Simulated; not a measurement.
Runs of the program on AlCl. The structure is cubic, space group Fm-3m (No. 225). Conventional cell: a = 5.697 Å, b = 5.697 Å, c = 5.697 Å, α = 90.00°, β = 90.00°, γ = 90.00°. Al (site symmetry m-3m) is surrounded by 6 Cl at 2.85 Å. Cl (site symmetry m-3m) is surrounded by 6 Al at 2.85 Å. The cell was built by a generator and needn't be a form met in nature.

```tsv
task	level	cell	smearing	gap on the mesh (eV)	pressure (GPa)	relaxed volume (Å³/atom)
relaxation of cell and atoms	PBEsol	relaxed	fermi-dirac 0.05 eV	0.01	0.0	(b)
relaxation of cell and atoms	PBE	relaxed	fermi-dirac 0.05 eV	(a)	0.0	28.23
single point	PBE	as given	gaussian 0.011 eV	0.53	5.7	-
relaxation of cell and atoms	RPBE	relaxed	fermi-dirac 0.05 eV	1.03	0.0	30.25
relaxation of the atoms	PBE	atoms relaxed	fermi-dirac 0.05 eV	0.53	5.7	-
```

Alike in all rows: potentials or basis built-in PAW; no spin polarisation; k mesh 8 × 8 × 8; cutoff (eV) 420.

Task: Fill in the values left out.

Result: (a) 0.61; (b) 25.98.

Caveats: the plane-wave basis is chosen anew once the cell has moved, so the energies of steps on either side of that aren't comparable (some runs); the PAW data sets come from PBE, with cores solved anew for the run's functional, which leaves a small shift of forces and pressure (some runs); the volume moved by over 15 % (some runs); the relaxation stopped at its first step, so nothing moved (some runs); the thresholds are loose for stress (some runs).

A k mesh can miss the band edges.

Wall times with 2 atoms in the input: PBE single point, 0.75 s; PBE relaxation, 1.7 s; PBE cell relaxation, 3.2 s; PBEsol cell relaxation, 4 s; RPBE cell relaxation, 4.2 s. They ran on 2 threads of Arm Neoverse V1. Launch command: `dft run input.yaml --threads 2 --pin off --max-ram 5632MiB --backend cpu --events-out ev --progress --plain --runs-dir out`. Each time covers all that its run computed. The hosts were shared, and the program was a development build.
